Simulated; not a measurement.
# YAs at -2.6 GPa: a phonon run with finite displacements of 0.001 Å in the cell itself

Method: DFT PBE, scalar-relativistic, plane waves, PAW.

Launched with:
```bash
dft run input.yaml --threads 1 --pin off --max-ram 1228MiB --backend cpu --events-out ev --progress --plain --runs-dir out
```

Input (bare energies are in eV):
```yaml
crystal:
  lattice:
    - [0.0, 2.9476, 2.9476]
    - [2.9476, 0.0, 2.9476]
    - [2.9476, 2.9476, 0.0]
  atoms:
    - { symbol: "Y", position: [0.0, 0.0, 0.0] }
    - { symbol: As, position: [0.5, 0.5, 0.5] }
basis:
  ecutwfc: 420
kpoints:
  mp_grid: { grid: [12, 12, 12] }
hamiltonian:
  xc: pbe
scf:
  occupations: { method: fermi_dirac, width: 0.15 }
output:
  eigenvalues: true
phonons:
  method: fd
  amplitude: 0.001
  supercell: [1, 1, 1]
  dielectric: false
```

From the output:
```
--- Phonons: 2 displaced members + reference (amplitude 0.001 Å, Σ member SCF iterations 14) ---
  symmetry images taken by strict's conditions (phonons.symmetry_images: auto; settled by no image being taken that strict refuses)
  ASR residual: 3.851e-4 → 0.000e0 eV/Å²; symmetrization residual: 1.682e-5 eV/Å²
  largest component of a force at the reference: 2.8e-30 eV/Å
  ASR residual per site (eV/Å²): 3.85e-4 3.34e-5
  Γ frequencies (cm⁻¹): 0.00 0.00 0.00 164.42 164.42 164.42
  density of states and harmonic sums: on the 18×18×18 q-mesh, interpolated from the force constants of a 1×1×1 supercell (no non-analytic term)
  largest difference from the sums on the solved wave vectors: F 5.83e-1 eV, S 8.42e-4 and C_V 2.58e-4 eV/K
  zero-point energy: 0.042114 eV/cell skipped modes (ω ≤ 0): 3   left out of the sums: 8.57e-5 of the cell's modes: C_V's classical limit lies that fraction below 3 k_B per atom; for a crystal, a wire or a layer, F and S can be off by ...
```

Time: 14 s on 1 thread of Intel(R) Xeon(R) 6975P-C (Granite Rapids), with other jobs on the host, peak memory 0.56 GiB.

Beside the reference run (Settings: 420 eV plane-wave cutoff, Γ-centred 12×12×12 mesh, Fermi-Dirac smearing of 0.15 eV. No spin polarisation. Phonons by linear response, acoustic sum rule imposed.), the optical modes at Γ (cm⁻¹, by rank, those that always equal the one before left out, no LO field; i marks imaginary):
| setting | mode 1 |
| --- | --- |
| reference run | 164 |
| finite displacements of 0.001 Å in the cell itself | 164 |

The cell is the ideal cubic rocksalt prototype; whether it is the stable structure of this composition wasn't checked. In a metal, frequencies and elastic constants depend on the k mesh and the smearing, soft modes and shear constants most.